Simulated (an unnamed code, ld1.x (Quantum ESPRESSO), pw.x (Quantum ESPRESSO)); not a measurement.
## From atom to crystal: PAW potential for nitrogen (N)

- Element: N (Z = 7)
- Generator: ld1.x (Quantum ESPRESSO) 7.5
- Type: PAW
- Functional: LDA (PW92)
- Relativity: scalar-relativistic
- Frozen core: [He]
- Valence charge: 5
- Reference configuration: 2s2 2p3
- Partial waves: 2s (bound): rcut 0.55, rcutus 0.70 bohr; 2s channel at 0.25 Ry: rcut 0.55, rcutus 0.70 bohr; 2p (bound): rcut 1.70, rcutus 2.20 bohr; 2p channel at 1.1 Ry: rcut 1.70, rcutus 2.20 bohr; 3d channel at 0.45 Ry: rcut 1.45, rcutus 1.90 bohr
- Local potential: all-electron potential smoothed inside 1.80 bohr (lloc = -1)
- Core correction: Bessel-smoothed model core inside 0.45 bohr
- Augmentation charge: BG, radius 0.60 bohr

Atomic tests: cutoffs needed: 70 Ry and 90 Ry (the cutoffs (Ry, on a coarse ladder) from which the occupation-weighted sum of valence levels, in a spherical-Bessel basis at the reference potential, stays within 10 and 1 mRy of its value at 400 Ry); ghost test: no extra level below or beside the all-electron valence levels (s, p, d, f tested) (spherical-Bessel basis up to 400 Ry, 20 bohr box); configuration tests: test run stopped at test 2 of 9 (negative rho).

Crystal test: diamond N in pw.x 7.5, no spin, 11³ k-points, Fermi–Dirac smearing 0.01 Ry, cutoffs 110/880 Ry. The lattice is a test structure that the element need not adopt, and mesh and smearing are coarse. Spin polarisation is left out.

pw.x input:

```
&control
  calculation='scf', prefix='x', pseudo_dir='./', outdir='./tmp', tstress=.true., disk_io='none'
/
&system
  ibrav=0, nat=2, ntyp=1, ecutwfc=110, ecutrho=880, nbnd=12,
  occupations='smearing', smearing='fd', degauss=0.01
/
&electrons
  conv_thr=1e-09, mixing_beta=0.4, electron_maxstep=70
/
ATOMIC_SPECIES
N 1.0 N.UPF
CELL_PARAMETERS angstrom
  0.00000000 2.04935534 2.04935534
  2.04935534 0.00000000 2.04935534
  2.04935534 2.04935534 0.00000000
ATOMIC_POSITIONS crystal
N 0.0000 0.0000 0.0000
N 0.2500 0.2500 0.2500
K_POINTS automatic
11 11 11 0 0 0
```

```bash
pw.x < N.scf.in > N.scf.out
```

Question: How does the run end?

Answer: Failed (c_bands: too many bands are not converged). The largest radius (2.20 bohr) exceeds half the bond length (1.68 bohr), so the spheres overlap, which is one possible source of error among others. Atomic configuration tests: test run stopped at test 2 of 9 (negative rho). The log shows:

```
Message from routine setup:
     using ibrav=0 with symmetry is DISCOURAGED, use correct ibrav instead
     lattice parameter (alat)  =       5.4769  a.u.
     unit-cell volume          =     116.1658 (a.u.)^3
     number of electrons       =        10.00
     number of Kohn-Sham states=           12
     kinetic-energy cutoff     =     110.0000  Ry
     charge density cutoff     =     880.0000  Ry
     scf convergence threshold =      1.0E-09
     Exchange-correlation= SLA  PW   NOGX NOGC
     number of k points=    56  Fermi-Dirac smearing, width (Ry)=  0.0100
     negative rho (up, down):  5.027E-01 0.000E+00
     iteration #  1     ecut=   110.00 Ry     beta= 0.40
     negative rho (up, down):  8.291E+03 0.000E+00
     total energy              =-7111052.75346952 Ry
     estimated scf accuracy    < 1361711.32381588 Ry
     iteration #  2     ecut=   110.00 Ry     beta= 0.40
     negative rho (up, down):  1.368E+04 0.000E+00
     total energy              =***************** Ry
     estimated scf accuracy    <  498992.07180627 Ry
     iteration #  3     ecut=   110.00 Ry     beta= 0.40
     c_bands:  3 eigenvalues not converged
     negative rho (up, down):  1.640E+04 0.000E+00
     total energy              =***************** Ry
     estimated scf accuracy    <      91.26078847 Ry
     iteration #  4     ecut=   110.00 Ry     beta= 0.40
     negative rho (up, down):  1.815E+04 0.000E+00
     total energy              =***************** Ry
     estimated scf accuracy    <       1.20004426 Ry
     iteration #  5     ecut=   110.00 Ry     beta= 0.40
     negative rho (up, down):  1.922E+04 0.000E+00
     total energy              =***************** Ry
     estimated scf accuracy    <       0.00002269 Ry
     iteration #  6     ecut=   110.00 Ry     beta= 0.40
     Error in routine c_bands (1):
     too many bands are not converged
```
